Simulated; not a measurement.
Tubes are rolled from the relaxed AlAs monolayer (P3m1, bond 2.38 Å, gap on the mesh 1.69 eV), with Al inside where it is buckled; atoms and period are relaxed, and energies count from the flat sheet.

All numbers below come from DFT PBE, scalar-relativistic, plane waves, PAW.

Cutoff 420 eV, Gaussian smearing of 0.05 eV, energies at zero smearing, symmetry of each start kept, no spin polarisation.

```json
{"start": "(5,0)", "atoms": "20", "k mesh": "1×1×7", "excess energy (meV/atom)": "-78.3", "period (Å)": "6.721", "mean diameter (Å)": "6.70", "gap on the mesh (eV)": "1.28", "highest filled level or Fermi level under vacuum (eV)": "5.57"}
{"start": "(3,3)", "atoms": "12", "k mesh": "1×1×12", "excess energy (meV/atom)": "-90.7", "period (Å)": "3.952", "mean diameter (Å)": "6.81", "gap on the mesh (eV)": "2.00", "highest filled level or Fermi level under vacuum (eV)": "5.46"}
```

An odd mesh misses points on the zone edge, so a gap read on it can be too wide.

Cost: 2 runs of about 9 core-minutes in all, on Intel Xeon 6975P-C (Granite Rapids) (shared hosts).